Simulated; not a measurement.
Li₂ScS₂: competing structures

Computed with an electronic-structure code, DFT PBE, scalar-relativistic, plane waves, PAW. Settings: cutoff 420 eV, Γ-centred meshes spaced at most about 0.3 Å⁻¹, and about 0.25 Å⁻¹ or finer for metals (2π included), Gaussian smearing. No spin polarisation.

Formation energies are uncorrected and refer to the elements' standard structures at the same level.

Temperature and zero-point effects are left out. Only the structures computed here compete, so a lower one can exist. For metals, differences of a few meV/atom aren't resolved. No dispersion correction is applied, so the spacing and binding between layers, chains or molecules are poorly described (R-3m at 21.1 Å³/atom, P-3m1 at 20.8 Å³/atom), and this can change margins and order among such cells. In P-3m1 at 16.2 Å³/atom, R-3m at 21.1 Å³/atom, R-3m at 16.3 Å³/atom, P-3m1 at 20.8 Å³/atom, Immm an odd number of electrons in the primitive cell allows no gap without spin; a larger cell or a magnetic state could open one. A magnetic state wasn't ruled out in cells without spin, among them P-3m1 at 16.2 Å³/atom, R-3m at 21.1 Å³/atom, R-3m at 16.3 Å³/atom, P-3m1 at 20.8 Å³/atom, Immm. The reference form of S is held partly by dispersion forces, which this level lacks.

Invented guesses were relaxed alike, and ends that match in structure were merged. ΔE counts from the first row. Coordination counts S atoms around Li and Sc (those within 1.25 times the shortest such distance or 1.15 times the sum of covalent radii).

```
#          reached from  type and space group  atoms  Å³/atom  coordination  ΔE (meV/atom)  gap on mesh (eV)
1  SrAl2H2 type (P-3m1)       P-3m1 (No. 164)      5     16.2    Li 4, Sc 6              0              0.00
2           random cell        R-3m (No. 166)      5     21.1    Li 3, Sc 6             60              0.00
3           random cell        R-3m (No. 166)      5     16.3    Li 4, Sc 6             98              0.00
4           random cell       P-3m1 (No. 164)      5     20.8    Li 3, Sc 6            101              0.00
5   Li2MnO2 type (Immm)         Immm (No. 71)      5     20.1    Li 4, Sc 4            130              0.00
```

The lowest: Space group P-3m1 (No. 164), trigonal, a = 3.810 Å, c = 6.436 Å. Li has 3 S at 2.35 Å, 1 S at 2.53 Å, 3 Li at 2.78 Å and 3 Sc at 3.23 Å; around Sc lie 6 S at 2.68 Å and 6 Li at 3.23 Å; S has 3 Li at 2.35 Å, 1 Li at 2.53 Å and 3 Sc at 2.68 Å. Its energy over the elements is −1.49 eV/atom. A negative formation energy is needed for stability but isn't enough: competing phases decide. An observed structure of this formula, if there is one, may be missing.

```xyz
5
Lattice="3.8105 0.0000 0.0000 -1.9052 3.3000 0.0000 0.0000 0.0000 6.4360" Properties=species:S:1:pos:R:3 pbc="T T T"
Li    0.0000    2.2000    4.0712
Li    1.9052    1.1000    2.3647
Sc    0.0000    0.0000    0.0000
S     0.0000    2.2000    1.5372
S     1.9052    1.1000    4.8987
```

The second: Space group R-3m (No. 166), trigonal, a = 3.679 Å, c = 26.957 Å. Li has 3 S at 2.39 Å; around Sc lie 6 S at 2.62 Å; S is surrounded by 3 Li at 2.39 Å and 3 Sc at 2.62 Å. Counting S atoms around Li and Sc, the first has Li 4, Sc 6 and the second has Li 3, Sc 6. Cells relaxed within their symmetry can be saddle points. Some structure types and database cells were kept out of the candidates from the start, so a known form may be missing.
